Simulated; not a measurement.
Computed with DFT PBE, scalar-relativistic, plane waves, PAW. Settings: cutoff 420 eV, Γ-centred meshes spaced at most about 0.3 Å⁻¹, and about 0.25 Å⁻¹ or finer for metals (2π included), Gaussian smearing. No spin polarisation.

All energies are static (0 K, no zero-point motion).

Two forms of BeCl₃ were relaxed alike.

A. Space group Pm-3m (No. 221), cubic, a = 4.491 Å. Be is surrounded by 6 Cl at 2.25 Å; Cl is surrounded by 2 Be at 2.25 Å.

B. Space group P6_322 (No. 182), hexagonal, a = 5.785 Å, c = 5.023 Å. Be has 6 Cl at 2.28 Å; Cl has 2 Be at 2.28 Å.

**Question.** Which form is favoured at zero pressure, and by what margin per atom?

**Answer.** B is lower, by 18 meV/atom. A has the ReO3 type, space group Pm-3m (No. 221), 22.6 Å³/atom and no gap on its mesh; B has space group P6_322 (No. 182), 18.2 Å³/atom and no gap. The denser one is the lower, and pressure would at first widen the difference. Both come from invented guesses.

For metals, differences of a few meV/atom aren't resolved. In Pm-3m an odd number of electrons in the primitive cell allows no gap without spin; a larger cell or a magnetic state could open one. A magnetic state wasn't ruled out in cells without spin, among them Pm-3m, P6_322. Cells relaxed within their symmetry can be saddle points.
